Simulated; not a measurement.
Single run: MnSb

The command:

```bash
dft run input.yaml --threads 1 --pin off --max-ram 2560MiB --backend cpu --events-out ev --progress --plain --runs-dir out
```

The input file (plane waves):

```yaml
crystal:
  lattice:
    - [3.404209, 0.0, 0.0]
    - [0.0, 3.404209, 0.0]
    - [0.0, 0.0, 3.404209]
  atoms:
    - { symbol: Mn, position: [0.0, 0.0, 0.0] }
    - { symbol: Sb, position: [0.5, 0.5, 0.5] }
  symmetry: { tolerance: 0.0003 }
kpoints:
  mp_grid: { grid: [5, 5, 5], shift: [0, 0, 0] }
magnetization:
  spin_polarized: false
scf:
  occupations: { method: gaussian, width: 0.0166 }
  max_iter: 50
hamiltonian:
  pseudopotentials: { kind: paw }
  xc: pbe
basis:
  ecutwfc: 420
output:
  Forces: true
  stress: true
  eigenvalues: true
```

Origin of the cell: a known structure type with other elements, at an estimated volume, so it need not be a known compound.

Output:

```
Error: YAML parse error: error: line 23 column 3: unknown field `Forces`, expected one of write_density, write_potential, write_potential_components, volumetric_format, write_bands, fatbands, populations, hubbard, elf, band_densities, bader, dos, optics, efg, charged_corrections, wannier, polarization, topological_invariants, transmission, current_voltage, crpa, pair_interaction […]
  --> <input>:23:3
   |
21 |   ecutwfc: 420
22 | output:
23 |   Forces: true
   |   ^ unknown field `Forces`, expected one of write_density, write_potential, write_potential_components, volumetric_format, write_bands, fatbands, populations, hubbard, elf, band_densities, bader, dos, optics, efg, charged_corrections, wannier, polarization, topological_invariants, transmission, current_voltage, crpa, pair_interaction, rpa_energy, embedding, core_levels, xc_ […]
24 |   stress: true
25 |   eigenvalues: true
   |
```

Q: Why did it fail?

A: It holds a misspelt key: `output.forces` typed as Forces. The input was rejected before any iteration.

Run time: the run behind this (2 atoms in its input) lasted 0.01 s of wall time on one thread (processor not recorded). The program was a development build.
